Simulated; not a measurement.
The calculation used DFT PBE, scalar-relativistic, plane waves, PAW. All cells share a 420 eV cutoff and Γ-centred k meshes spaced at most about 0.3 Å⁻¹ (2π included). No spin polarisation.

These are static total energies at zero pressure.

Two forms of Be₃Te₂S were relaxed alike.

A.

```cif
data_structure
_symmetry_space_group_name_H-M 'P3m1'
_symmetry_Int_Tables_number 156
_cell_length_a 3.8383
_cell_length_b 3.8383
_cell_length_c 9.3697
_cell_angle_alpha 90.000
_cell_angle_beta 90.000
_cell_angle_gamma 120.000
_cell_volume 119.55
loop_
_atom_site_label
_atom_site_type_symbol
_atom_site_symmetry_multiplicity
_atom_site_Wyckoff_symbol
_atom_site_fract_x
_atom_site_fract_y
_atom_site_fract_z
_atom_site_occupancy
Be1 Be 1 c 0.66667 0.33333 0.93909 1
Be2 Be 1 a 0.00000 0.00000 0.22570 1
Be3 Be 1 b 0.33333 0.66667 0.58295 1
Te1 Te 1 c 0.66667 0.33333 0.67729 1
Te2 Te 1 b 0.33333 0.66667 0.32324 1
S1 S 1 a 0.00000 0.00000 0.00174 1
```

B.

```cif
data_structure
_symmetry_space_group_name_H-M 'Cc'
_symmetry_Int_Tables_number 9
_cell_length_a 6.6130
_cell_length_b 11.4552
_cell_length_c 6.6003
_cell_angle_alpha 90.000
_cell_angle_beta 109.264
_cell_angle_gamma 90.000
_cell_volume 472.00
loop_
_atom_site_label
_atom_site_type_symbol
_atom_site_symmetry_multiplicity
_atom_site_Wyckoff_symbol
_atom_site_fract_x
_atom_site_fract_y
_atom_site_fract_z
_atom_site_occupancy
Be1 Be 4 a 0.38656 0.26987 0.61332 1
Be2 Be 4 a 0.89628 0.06801 0.64796 1
Be3 Be 4 a 0.34099 0.08294 0.11207 1
Te1 Te 4 a 0.00064 0.24593 0.50035 1
Te2 Te 4 a 0.50005 0.08558 0.50057 1
S1 S 4 a 0.00049 0.07732 0.00073 1
```

Question: Which form is favoured at zero pressure, and by what margin per atom?

Answer: B is lower, by 42 meV/atom. A has Te and S ordered on zinc blende sites, space group P3m1 (No. 156), 19.9 Å³/atom and a gap of 1.63 eV on its mesh; B has Te and S ordered on zinc blende sites, space group Cc (No. 9), 19.7 Å³/atom and a gap of 2.02 eV. In A, Be on its first site has 3 S at 2.29 Å and 1 Te at 2.45 Å; around Te on its first site lie 4 Be at 2.39–2.45 Å; S is surrounded by 1 Be at 2.10 Å and 3 Be at 2.29 Å; 3 more sites not described. In B, around Be on its first site lie 1 S at 2.13 Å and 3 Te at 2.42–2.44 Å; Te on its first site has 4 Be at 2.42–2.45 Å; S has 4 Be at 2.13–2.20 Å; 3 more sites not described. Both come from invented guesses. The lowest form computed isn't among them: it has Te and S ordered on wurtzite sites, space group Cmc2_1 (No. 36), 19.7 Å³/atom and lies 5 meV/atom below the best shown.

These runs have no spin–orbit coupling, which can matter for Te. Kohn–Sham gaps at this level usually fall short of measured ones. The missing spin–orbit coupling can work the other way here. Cells relaxed within their symmetry can be saddle points. Some candidate types were left out of the draw beforehand, so a known form may be missing.
